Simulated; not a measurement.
BeZn3Te4 as one 8-atom ordering (P-43m) on the zincblende lattice, relaxed with r2SCAN: space group P-43m (No. 215), cubic; a = 6.002 Å in the conventional setting, 27.03 Å³ an atom. Be is surrounded by 4 Te at 2.49 Å; Te is surrounded by 1 Be at 2.49 Å and 3 Zn at 2.64 Å; Zn is surrounded by 4 Te at 2.64 Å. The primitive cell holds 8 atoms in 216.22 Å³. Non-magnetic throughout. Whether this structure exists isn't addressed.

Computed values: Without spin-orbit coupling PBE's valence top is a threefold level at Γ and the gap is 1.735 eV; with it the level splits into four states above two, Δ₀ = 0.890 eV apart. HSE06 (4×4×4) gives a least gap of 2.72 eV, direct. r2SCAN's ε∞ is 7.59.

**Question.** If the centre of gravity stays and the conduction band doesn't move, what gap follows with spin-orbit coupling?

**Answer.** The fourfold level rises by Δ₀/3 = 0.297 eV and the twofold one falls by 2Δ₀/3, so E_g ≈ 1.735 − 0.297 = 1.438 eV. The PBE+SOC run gives 1.458 eV, +0.020 eV from the estimate.

**Question.** At what wavelength does absorption set in by HSE06, excitons left aside?

**Answer.** λ = 1239.84 eV nm/E: 456 nm for the least gap. The direct edge lies in the visible range.

**Question.** What refractive index and reflectivity at normal incidence follow, below the gap and above the phonons?

**Answer.** n = √7.59 = 2.755; R = ((n − 1)/(n + 1))² = (1.755/3.755)² = 21.8 % a face.

Only the levels marked +SOC include spin-orbit coupling.

The meshes of the hybrids are coarse, so their gaps aren't converged to the digits shown.

For a response run the program warns that the ground state's bands aren't all converged, so ε∞ carries an extra error.

Run times: 6 timed runs behind this (inputs of 8 atoms) took 8.6 to 84 s of wall time each (median 33 s), on 2 threads of AMD EPYC 7R13 (Zen 3), plus one NVIDIA H100 GPU for 3 of the runs. Among them: PBE band structure, 19 s on 2 threads; PBE relaxation, 27 s on 2 threads; r2SCAN relaxation, 40 s on 2 threads; HSE06 single point, 84 s on one NVIDIA H100 GPU, with 2 threads. Each time covers all that its run computed. The hosts were shared, so the times are rough. The program was a development build.
